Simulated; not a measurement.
**TaP in the zincblende structure**

The computed numbers are results of PBEsol, scalar-relativistic (no spin polarisation) in a plane-wave PAW code at 420 eV, Γ-centred 10×10×10 mesh, 0.05 eV Gaussian smearing; PAW files: the program's generated set soft_2.

```
Ta P
1.0
     0.00000    2.75878    2.75878
     2.75878    0.00000    2.75878
     2.75878    2.75878    0.00000
Ta P
1 1
Cartesian
  0.0000 0.0000 0.0000
  1.3794 1.3794 1.3794
```

This is a trial structure; measured cells of the compound in the Crystallography Open Database are in space group I41/amd.

Question: Which orbitals carry the states at the Fermi level, and how many states are there?

Answer: Within 0.1 eV of it: Ta 5d 93 % (shares among the projected shells). The Fermi level sits on a steep edge: the density of states is 0.9, 1.7 and 3.3 states/eV per cell at −0.1, 0 and +0.1 eV.

Density of states (tetrahedra, averaged over 0.5 eV; states/eV per cell of 2 atoms; energy in eV from the Fermi level; projections on Löwdin-orthogonalised atomic orbitals, summed over sites):

```tsv
E	total	Ta 5d	P 3p	Ta 6s	P 3s	Ta 5p
-5.60	0.57	0.18	0.31	0.07	0.01	0.00
-5.10	2.70	0.66	1.59	0.32	0.06	0.03
-4.60	0.76	0.23	0.43	0.08	0.01	0.01
-4.10	1.88	0.72	1.06	0.07	0.00	0.02
-3.60	3.43	1.48	1.86	0.04	0.00	0.03
-3.10	1.85	0.62	1.17	0.02	0.00	0.02
-2.60	0.80	0.16	0.61	0.00	0.00	0.01
-2.10	0.00	0.00	0.00	0.00	0.00	0.00
-1.60	0.73	0.60	0.03	0.01	0.03	0.00
-1.10	1.06	0.88	0.08	0.02	0.02	0.00
-0.60	1.36	1.20	0.07	0.02	0.01	0.00
-0.10	1.61	1.44	0.07	0.03	0.00	0.00
0.40	2.80	2.40	0.12	0.12	0.01	0.00
0.90	2.49	2.00	0.18	0.10	0.03	0.00
1.40	0.97	0.67	0.15	0.03	0.01	0.00
1.90	0.35	0.20	0.08	0.01	0.01	0.00
2.40	0.85	0.52	0.14	0.01	0.06	0.00
2.90	1.45	0.84	0.25	0.04	0.13	0.00
3.40	2.04	1.02	0.51	0.08	0.13	0.01
3.90	1.74	0.90	0.53	0.02	0.06	0.01
```

No spin–orbit coupling, a notable omission for heavy elements.

Time and hardware: the PBEsol single point behind this (2 atoms in its input) needed 6.1 s of wall time on 4 threads (processor not recorded). The program was a development build.
